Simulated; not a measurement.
The calculation used DFT PBE, scalar-relativistic, plane waves, PAW. Settings: cutoff 420 eV, Γ-centred meshes spaced at most about 0.3 Å⁻¹, and about 0.25 Å⁻¹ or finer for metals (2π included), Gaussian smearing. No spin polarisation.

Each guess is relaxed in cell and atoms at zero pressure, on a coarse mesh first where it starts far from rest and then on a converged one. The steps can't lower the symmetry of the start, but it can rise. Energies are static (0 K, no zero-point motion).

Two unrelaxed guesses for ScGa3P2:

A.

```
CELL_PARAMETERS angstrom
6.01527 0.00000 0.00000
-3.00763 5.20937 0.00000
0.00000 0.00000 3.48159
ATOMIC_POSITIONS crystal
Sc 0.00000 0.00000 0.00000
Ga 0.50000 0.00000 0.50000
Ga 0.00000 0.50000 0.50000
Ga 0.50000 0.50000 0.50000
P 0.66667 0.33333 0.00000
P 0.33333 0.66667 0.00000
```

B.

```
CELL_PARAMETERS angstrom
5.00168 0.00000 0.00000
-2.50084 4.33158 0.00000
0.00000 0.00000 6.12704
ATOMIC_POSITIONS crystal
Sc 0.00000 0.00000 0.50000
Ga 0.00000 0.00000 0.00000
Ga 0.33333 0.66667 0.50000
Ga 0.66667 0.33333 0.50000
P 0.33333 0.66667 0.00000
P 0.66667 0.33333 0.00000
```

**Question.** Where do they end, and which end is lower?

**Answer.** A ends lower, by 219 meV/atom. A: P6/mmm at 18.2 Å³/atom → P6/mmm at 18.0 Å³/atom; B: P6/mmm at 22.1 Å³/atom → P6/mmm at 18.7 Å³/atom. Counting P atoms around Ga and Sc (those within 1.25 times the shortest such distance or 1.15 times the sum of covalent radii; the shortest distance is added where it is long for a bond; a slash parts the counts of unlike sites), the end of A has Sc 6, Ga 4 from 2.7 Å and the end of B has Sc 12 from 3.9 Å, Ga 2 from 2.7 Å/6 from 2.8 Å. End of A. Conventional cell: a = 5.249 Å, c = 4.536 Å. Sc has 6 P at 3.03 Å and 12 Ga at 3.47 Å; Ga is surrounded by 4 Ga at 2.62 Å, 4 P at 2.73 Å and 4 Sc at 3.47 Å; P has 6 Ga at 2.73 Å, 3 P at 3.03 Å and 3 Sc at 3.03 Å. End of B. Conventional cell: a = 4.869 Å, c = 5.476 Å. Sc is surrounded by 8 Ga at 2.74–2.81 Å; Ga on a site of symmetry 6/mmm is surrounded by 2 Sc at 2.74 Å and 6 P at 2.81 Å; P is surrounded by 5 Ga at 2.74–2.81 Å and 3 P at 2.81 Å; 1 more site not described.

Ends held by symmetry can be saddle points. Neither end is the lowest form computed: that has space group Pmmm (No. 47) and lies 274 meV/atom below the better end. Some types were kept out of the candidates beforehand, so the set may lack a known form.
